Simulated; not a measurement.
SiGeFF (chair-type functionalised monolayer) was relaxed with 4 functionals in a PAW code, cell and atoms free, the symmetry of the start kept (meshes: PBE 12×12×1, r2SCAN 6×6×1, PBEsol 6×6×1, LDA 6×6×1). These are computed values for a spin-unpolarised cell that may be hypothetical; none is a measurement.

The PBE result:
```xyz
4
Lattice="4.1015 0.0000 0.0000 -2.0507 3.5520 0.0000 0.0000 0.0000 31.5044" Properties=species:S:1:pos:R:3 pbc="T T F"
Si    0.0000    2.3680   10.3340
Ge    2.0507    1.1840    9.6847
F     0.0000    2.3680   11.9636
F     2.0507    1.1840    7.9179
```
Two periodic directions, a and b.

The sheet's in-plane cell has a = 4.101 Å, b = 4.101 Å (γ = 120.0°), and its outermost atoms lie 4.05 Å apart along the normal. Around Si lie 1 F at 1.63 Å and 3 Ge at 2.46 Å; around Ge lie 1 F at 1.77 Å and 3 Si at 2.46 Å; around F lie 1 Si at 1.63 Å; around F lie 1 Ge at 1.77 Å.

Task: What lattice does r2SCAN give?

Result: a = 4.040 Å; the area differs by -3.0 % from PBE's. Si is surrounded by 1 F at 1.61 Å and 3 Ge at 2.42 Å; Ge is surrounded by 1 F at 1.74 Å and 3 Si at 2.42 Å; F is surrounded by 1 Si at 1.61 Å (further sites aren't listed).

Task: What lattice does LDA give?

Result: a = 4.014 Å; the area differs by -4.2 % from PBE's. Si has 1 F at 1.61 Å and 3 Ge at 2.40 Å; Ge has 1 F at 1.74 Å and 3 Si at 2.40 Å; F has 1 Si at 1.61 Å (further sites aren't listed).

Task: Held at the r2SCAN cell, what mean stress do LDA and PBE find, and does its sign point to their own minimum?

Result: Yes. LDA -0.50 N/m, and its relaxed area is -1.3 % from r2SCAN's; PBE +0.96 N/m, and its relaxed area is +3.1 % from r2SCAN's. Compression counts positive, so a positive stress asks for a larger cell.

Wall time of the runs with 4 atoms in the input: LDA single point, 6.7 s; PBE band structure, 9.9 s; PBEsol relaxation, 13 s; LDA relaxation, 14 s; r2SCAN relaxation, 29 s; PBE relaxation, 51 s. They ran on 4 threads of Arm Neoverse V2. Launch command: `dft run input.yaml --threads 4 --pin off --max-ram 5529MiB --backend cpu --events-out ev --progress --plain --runs-dir out`. This isn't a like-for-like benchmark. The hosts were shared, and the program was a development build.
